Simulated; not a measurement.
Relaxing titanium (diamond)

Theory: DFT, r2SCAN, plane waves (500 eV) with PAW, scalar-relativistic. The PAW files were generated under PBE, with cores re-solved for the functional.

k-point mesh 10×10×10, Fermi-Dirac smearing 0.1 eV, no spin polarisation. Cell and atoms relax.

Starting structure:

```
Ti
1.0
     0.00000    2.87802    2.87802
     2.87802    0.00000    2.87802
     2.87802    2.87802    0.00000
Ti
2
Direct
  0.12500 0.12500 0.12500
  0.87500 0.87500 0.87500
```

The pressure at the start is -2.8 GPa. By how much does the volume change?

From 23.84 to 21.57 Å³ per atom, -9.5 %. The final cell has a = 5.568 Å.

How much energy does the relaxation gain?

21.2 meV per atom.

Path of the relaxation (the plane waves are chosen anew near the end, which can shift the energy a little):

```
step  E − E(final) (meV/atom)  V (Å³/atom)  P (GPa)  max force (eV/Å)
   0                    21.17       23.839    -2.79             0.000
   1                     7.40       22.920    -1.80             0.000
   2                    -1.09       21.426     0.21             0.000
   3                    -1.10       21.574     0.00             0.000
   4                     0.00       21.574    -0.03             0.000
```

Time and hardware: the r2SCAN relaxation behind this (2 atoms in its input) took 32 s on one thread of Intel Xeon Platinum 8259CL (Skylake/Cascade Lake). Command: `dft run input.yaml --threads 1 --pin off --max-ram 3584MiB --backend cpu --events-out ev --progress --plain --runs-dir out`. The host was shared, and the program was a development build.
